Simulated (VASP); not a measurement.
Write the native input for VASP 6.6.1 that does the following.

| Item | Value |
| --- | --- |
| Task | relaxation of cell and atoms |
| Functional | PBE |
| Potentials or basis | VASP PAW PBE potentials, release 64 (Zn) |
| Cutoff | 520 eV |
| k mesh | 20 × 20 × 8 |
| Occupations | methfessel-paxton, width 0.1 eV |
| Spin | no spin polarisation |
| Dipole correction | no |
| Further INCAR settings | ALGO = Normal; EDIFF = 1e-06; IBRION = 2; EDIFFG = -0.01; NSW = 90; ISIF = 3 |

The structure of Zn (an interface model) lies in POSCAR:

```
Zn
1.0
    2.6859310000      0.0000000000      0.0000000000
   -1.3429655000      2.3260845200      0.0000000000
    0.0000000000      0.0000000000      9.8415792400
Zn
4
Direct
    0.0000000000      0.0000000000      0.0000000000
    0.3333330000      0.6666670000      0.2500000000
    0.6666670000      0.3333330000      0.5000000000
    0.3333330000      0.6666670000      0.7500000000
```

The cell was built by a generator and needn't be a form met in nature.

The input as run:

INCAR

```
SYSTEM = Zn
ALGO = Normal ; EDIFF = 1E-6
EDIFFG = -0.01 ; ENCUT = 520
GGA = PE ; IBRION = 2
ISIF = 3 ; ISMEAR = 1
KPAR = 2 ; LASPH = .TRUE.
LATTICE_CONSTRAINTS = .FALSE. .FALSE. .TRUE. ; LCHARG = .FALSE.
LREAL = .FALSE. ; LWAVE = .FALSE.
NELM = 120 ; NSW = 90
PREC = Accurate ; SIGMA = 0.1
```

KPOINTS

```
k-points
0
G
  20 20 8
  0 0 0
```

Potentials or basis: VASP PAW PBE potentials, release 64 (Zn).

The run is started by

```sh
$ cat potpaw_PBE.64/Zn/POTCAR > POTCAR
$ mpirun -np 2 vasp_std > vasp.out
```

It gave:

The pressure after relaxing is -0.8 GPa and the band gap on the k mesh is none (metal or under the smearing width).

Caveat: the relaxation stopped at its first step, so nothing moved.

Wall time 87 s on 2 MPI ranks on AMD EPYC 9R14 (Zen 4) (shared host), peak memory 0.36 GiB a rank.
